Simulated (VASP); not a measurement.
# CdS, relaxation of the cell: which settings are enough?

CdS, P6_3mc (no. 186), 4 atoms in the cell. PBEsol, spin-orbit coupling; PAW potentials Cd, S (PBE set). VASP 6.6.1. The cell is changed on purpose: volume scaled by 1.1.

Wanted: cell volume within 0.2 %; lattice lengths within 0.1 %; shortest distances from each atom, periodic images included within 0.005 Å.

What the run is for: cell.

The series start from Plane-wave cutoff (eV): 410; k-point mesh: 5 × 5 × 3; Relaxation passes: 2; Ionic threshold (EDIFFG): -0.005; Electronic threshold (eV): 1e-6; Precision mode (PREC): Accurate; Relaxation algorithm: IBRION=2 POTIM=0.5. Each series keeps the choices made before it, and each single choice may use up half of a tolerance. Times cover all steps of a run.

## Plane-wave cutoff (eV)

| Plane-wave cutoff (eV) | Cell volume (Å³) | Lattice lengths, largest deviation against the largest value | Shortest distances from each atom, periodic images included, largest deviation (Å) |
|---|---|---|---|
| 280 | 98.21 | 0.46 % | 0.0109 |
| 320 | 99.25 | 0.17 % | 0.0021 |
| 360 | 98.75 | 0.19 % | 0.0070 |
| 410 | 98.88 | 0.21 % | 0.0053 |
| 480 | 99.4 | 0.077 % | 0.0008 |
| 580 | 99.37 | 0.039 % | 0.0010 |
| 720 (reference) | 99.49 | 0 % | 0.0000 |

Chosen: 720; the next looser run is off by more than half of the tolerance, so convergence isn't shown beyond this value.

## k-point mesh

| k-point mesh | Cell volume (Å³) | Lattice lengths, largest deviation against the largest value | Shortest distances from each atom, periodic images included, largest deviation (Å) |
|---|---|---|---|
| 3 × 3 × 2 | 100 | 0.64 % | 0.0090 |
| 4 × 4 × 2 | 99.57 | 0.23 % | 0.0022 |
| 5 × 5 × 3 | 99.49 | 0.074 % | 0.0006 |
| 6 × 6 × 4 | 99.43 | 0.024 % | 0.0003 |
| 8 × 8 × 4 (reference) | 99.43 | 0 % | 0.0000 |

Chosen: 6 × 6 × 4, the loosest value from which every tighter one stays within half of the tolerance.

## Relaxation passes

| Relaxation passes | Cell volume (Å³) | Lattice lengths, largest deviation against the largest value | Shortest distances from each atom, periodic images included, largest deviation (Å) |
|---|---|---|---|
| 1 | 99.39 | 0.026 % | 0.0006 |
| 2 | 99.43 | 0 % | 0.0000 |
| 3 (reference) | 99.43 | 0 % | 0.0000 |

Chosen: 1.

## Ionic threshold (EDIFFG)

| Ionic threshold (EDIFFG) | Cell volume (Å³) | Lattice lengths, largest deviation against the largest value | Shortest distances from each atom, periodic images included, largest deviation (Å) |
|---|---|---|---|
| -0.05 | 99.4 | 0.023 % | 0.0035 |
| -0.02 | 99.55 | 0.14 % | 0.0011 |
| -0.01 | 99.42 | 0.076 % | 0.0011 |
| -0.005 | 99.39 | 0.071 % | 0.0005 |
| -0.002 (reference) | 99.45 | 0 % | 0.0000 |

Chosen: -0.002; the next looser run is off by more than half of the tolerance, so convergence isn't shown beyond this value.

## Electronic threshold (eV)

| Electronic threshold (eV) | Cell volume (Å³) | Lattice lengths, largest deviation against the largest value | Shortest distances from each atom, periodic images included, largest deviation (Å) |
|---|---|---|---|
| 0.0001 | no result | no result | no result |
| 1e-5 | no result | no result | no result |
| 1e-6 | 99.45 | 0.015 % | 0.0001 |
| 1e-7 (reference) | 99.44 | 0 % | 0.0000 |

Chosen: 1e-6.

## All choices together

| Input | Cell volume (Å³) | Lattice lengths, largest deviation against the largest value | Shortest distances from each atom, periodic images included, largest deviation (Å) | Time (s) |
|---|---|---|---|---|
| the program's defaults (naive) | 97.66 | 0.64 % | 0.0187 | 20 |
| chosen settings | 99.45 | 0.0031 % | 0.0001 | 875 |
| reference settings throughout | 99.44 | 0 % | 0.0000 | 1684 |

The chosen settings stay within the tolerance of the reference run, but the reference itself isn't shown to be converged in: Plane-wave cutoff (eV), Ionic threshold (EDIFFG).

Values of the reference run: Lattice lengths: 4.132, 4.132, 6.725 Å.

## The input

INCAR.step1:
```
ALGO = Normal
EDIFF = 1E-6
EDIFFG = -0.002
EFERMI = MIDGAP
ENCUT = 720
GGA = PS
GGA_COMPAT = F
IBRION = 2
ISIF = 3
ISMEAR = 0
KPAR = 8
LASPH = T
LCHARG = F
LORBIT = 11
LREAL = F
LSORBIT = T
LWAVE = F
MAGMOM = 0 0 0 0 0 0 0 0 0 0 0 0
NELM = 200
NELMIN = 4
NSW = 80
POTIM = 0.5
PREC = Accurate
SIGMA = 0.03
```

INCAR.step2, as INCAR.step1 but for:
```
- EDIFFG = -0.002
- IBRION = 2
- ISIF = 3
- NELMIN = 4
- NSW = 80
- POTIM = 0.5
+ ISIF = 2
```

KPOINTS:
```
Automatic mesh
0
Gamma
  6 6 4
  0 0 0
```

POSCAR.step1:
```
CdS
1.0
    4.2839624791      0.0000000000      0.0000000000
   -2.1419812396      3.7100203358      0.0000000000
    0.0000000000      0.0000000000      6.9544711378
Cd S
2 2
Direct
    0.6666666667      0.3333333333      0.5000000000
    0.3333333333      0.6666666667      0.0000000000
    0.6666666667      0.3333333333      0.8750000000
    0.3333333333      0.6666666667      0.3750000000
```

Commands (each step's output is kept before the next begins):
```
cat potpaw_PBE.64/Cd/POTCAR potpaw_PBE.64/S/POTCAR > POTCAR
cp INCAR.step1 INCAR
cp POSCAR.step1 POSCAR
mpirun -np 8 vasp_ncl > vasp.out
cp CONTCAR POSCAR
cp INCAR.step2 INCAR
mpirun -np 8 vasp_ncl > vasp.out
```

The chosen input took VASP 6.6.1 875 s on 8 cores (AMD EPYC 7R43 (Zen 3)), a shared host.
